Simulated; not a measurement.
**MgCu2-type SrIr₂**

Level of theory: DFT, PBE, scalar-relativistic, no spin polarisation; plane waves to 420 eV with PAW datasets, Γ-centred 6×6×6 mesh, 0.05 eV Gaussian smearing; PAW files: the program's generated set soft_2.

```
Sr Ir
1.0
     0.00000    3.87214    3.87214
     3.87214    0.00000    3.87214
     3.87214    3.87214    0.00000
Sr Ir
2 4
Direct
  0.75000 0.75000 0.75000
  0.50000 0.50000 0.50000
  0.12500 0.12500 0.12500
  0.62500 0.12500 0.12500
  0.12500 0.62500 0.12500
  0.12500 0.12500 0.62500
```

The compound is reported in the structure type of the start.

Cell and atoms are those of this level's equilibrium.

The cell has space group Fd-3m (read at 0.01 Å). In it the stress is 0.01, 0.01, 0.01, 0.00, 0.00, 0.00 GPa and the largest force component 0.000 eV/Å. Each change below starts from this cell, without further relaxation. Stress is in GPa, positive in compression, in the order xx, yy, zz, yz, xz, xy; energies are counted from the cell above and are free energies with the smearing's entropy, which match forces and stress in a metal.

Question: One atom was moved along a Cartesian axis, and these forces appeared. Which atom, and about how far?
```
atom  Fx (eV/Å)      Fy      Fz
 Sr1      0.178   0.139   0.139
 Sr2      0.341   0.151   0.151
 Ir3     -0.138  -0.439  -0.439
 Ir4     -1.121   0.143   0.143
 Ir5      0.370  -0.447   0.452
 Ir6      0.370   0.452  -0.447
```

Answer: Atom 4 (Ir) is moved by 0.20 Å along x; the energy changes by 104.9 meV per cell.

Question: What happens when atom 5 (Ir) is moved by 0.08 Å along z?

Answer: The energy changes by 15.9 meV per cell, and the force on it along the shift is -0.402 eV/Å (−F/u = 5.02 eV/Å²). Stress: 0.11, 0.11, 0.23, -0.06, 0.06, 0.01.
```tsv
atom	Fx (eV/Å)	Fy	Fz
Sr1	-0.059	0.059	0.115
Sr2	-0.057	0.057	0.090
Ir3	0.153	0.187	0.138
Ir4	0.186	-0.186	-0.078
Ir5	-0.036	0.036	-0.402
Ir6	-0.187	-0.153	0.138
```
In a harmonic crystal the energy would rise by −½F·u = ½ × 5.02 × 0.08² eV = 16.1 meV, which matches.

Question: What stress follows from an engineering strain of -1 % in xx, atoms carried along?

Answer: 2.16, 1.22, 1.22, 0.00, 0.00, 0.00 GPa; the energy changes by 7.8 meV per cell.
The change of the stress over the strain gives a clamped-atom stiffness of about 216 GPa for this component, a secant value that lies under the elastic constant in tension and over it in compression, by several per cent for each per cent of strain.
In a harmonic crystal the energy would rise by V(½Cε² − σ₀ε), with σ₀ the stress of the unstrained cell, = 7.9 meV, which matches.

Question: A single strain component, atoms carried along, gave the stress 0.01, 0.03, 0.01, 0.00, -0.56, 0.00. Which component, and about how large?

Answer: An engineering strain of 1 % in xz; the energy changes by 2.0 meV per cell.

Question: All atoms and the cell are disturbed at random:
```xyz
6
Lattice="0.0510 3.9003 3.9348 3.9547 0.0336 3.9521 3.9336 3.8966 0.0547" Properties=species:S:1:pos:R:3 pbc="T T T"
Sr    5.8647    5.8442    5.9871
Sr    3.9792    3.9168    3.9929
Ir    0.9503    1.0311    1.0168
Ir    1.0244    2.8854    2.9684
Ir    3.1205    1.1366    2.9479
Ir    2.9244    2.8046    0.9556
```
Give the energy change, the stress and the forces.

Answer: 248.1 meV per cell; stress -2.24, -1.38, -2.87, -0.33, -0.88, 0.07 GPa.
| atom | Fx (eV/Å) | Fy | Fz |
| --- | --- | --- | --- |
| Sr1 | 0.908 | 0.241 | -0.433 |
| Sr2 | -0.079 | 0.083 | -0.136 |
| Ir3 | -0.192 | -0.091 | -0.376 |
| Ir4 | -0.628 | 0.024 | 0.232 |
| Ir5 | -0.590 | -0.918 | 0.749 |
| Ir6 | 0.582 | 0.661 | -0.036 |

Question: All atoms and the cell are disturbed at random:
```xyz
6
Lattice="-0.0151 3.8492 3.8322 3.8639 0.0054 3.8116 3.8759 3.8405 -0.0065" Properties=species:S:1:pos:R:3 pbc="T T T"
Sr    5.8114    5.7169    5.7392
Sr    3.8420    3.7971    3.7852
Ir    0.9164    0.9346    0.9061
Ir    1.0063    2.9385    2.9054
Ir    2.9459    1.1023    2.9205
Ir    2.8586    2.8246    0.9274
```
Give the energy change, the stress and the forces.

Answer: 196.5 meV per cell; stress 3.13, 4.63, 4.92, -0.05, 0.74, 0.04 GPa.
| atom | Fx (eV/Å) | Fy | Fz |
| --- | --- | --- | --- |
| Sr1 | 0.015 | 0.535 | -0.101 |
| Sr2 | 0.458 | 0.747 | 0.376 |
| Ir3 | 0.502 | 0.230 | 0.316 |
| Ir4 | -0.369 | -0.682 | -0.099 |
| Ir5 | -0.684 | -0.792 | -0.517 |
| Ir6 | 0.078 | -0.038 | 0.025 |

For elements this heavy, spin–orbit coupling would shift levels and gaps; it isn't included here.

Time and hardware: 7 timed runs behind this (PBE single point; inputs of 6 atoms) took 1.3 to 11 s of wall time each (median 5.8 s), on 4 threads of Intel Xeon 6975P-C (Granite Rapids). Launch command: `dft run input.yaml --threads 4 --pin off --max-ram 7168MiB --backend cpu --events-out ev --progress --plain --runs-dir out`. The hosts were shared with other jobs. The program was a development build.
